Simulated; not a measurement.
**ZrO2 (CdI2 type): a single-point run**

Wanted: a converged single-point run for ZrO2 (CdI2 type), and a check of what comes out. The structure is shown as the input types it.

Computed with an electronic-structure code (DFT PBE, scalar-relativistic, plane waves, PAW, unless a step's input says otherwise).

## (1) The system as given

It takes space group P-3m1 (No. 164, trigonal). Conventional cell: a = 6.192 Å, b = 6.192 Å, c = 10.564 Å, α = 90.00°, β = 90.00°, γ = 120.00°. Zr (site symmetry -3m) has 6 O at 4.01 Å as nearest neighbours. O (site symmetry 3m) is surrounded by 3 Zr at 4.01 Å.

Structure file:

```
CELL_PARAMETERS angstrom
6.19158 0.00000 0.00000
-3.09579 5.36207 0.00000
0.00000 0.00000 10.56377
ATOMIC_POSITIONS crystal
Zr 0.00000 0.00000 0.00000
O 0.33333 0.66667 0.17253
O 0.66667 0.33333 0.82747
```

## (2) The calculation

input.yaml

```yaml
crystal:
  lattice:
    - [6.19158254, 0.0, 0.0]
    - [-3.09579127, 5.36206777, 0.0]
    - [0.0, 0.0, 10.56376692]
  atoms:
    - { symbol: Zr, position: [0.0, 0.0, 0.0] }
    - { symbol: O, position: [0.3333333333333, 0.6666666666667, 0.1725319394] }
    - { symbol: O, position: [0.6666666666667, 0.3333333333333, 0.8274680606] }
basis:
  ecutwfc: 420
  ecutrho_ratio: 4
kpoints:
  mp_grid: { grid: [12, 12, 6] }
hamiltonian:
  xc: pbe
scf:
  occupations: { method: gaussian, width: 0.05 }
  max_iter: 50
output:
  forces: true
  stress: true
```

Run with:

```console
dft run input.yaml --threads 2 --pin off --max-ram 2662MiB --backend cpu --events-out ev --progress --plain --runs-dir out
```

What happens when this is run?

The program finished normally. Convergence says nothing about whether the input makes sense.

The structure is inflated by the factor 1.89 between bohr and ångström. The shortest distance in the input is 4.01 Å, between atoms 1 (Zr) and 2 (O).

Remedy: convert the lengths to the unit that the input reads.

Of two timed runs behind this (inputs of 3 atoms), the shorter needed 22 s of wall time and the longer 29 s, on 2 threads of Arm Neoverse V1. Among them: PBE single point, 22 s. The hosts were shared, so the times are rough. The program was a development build.
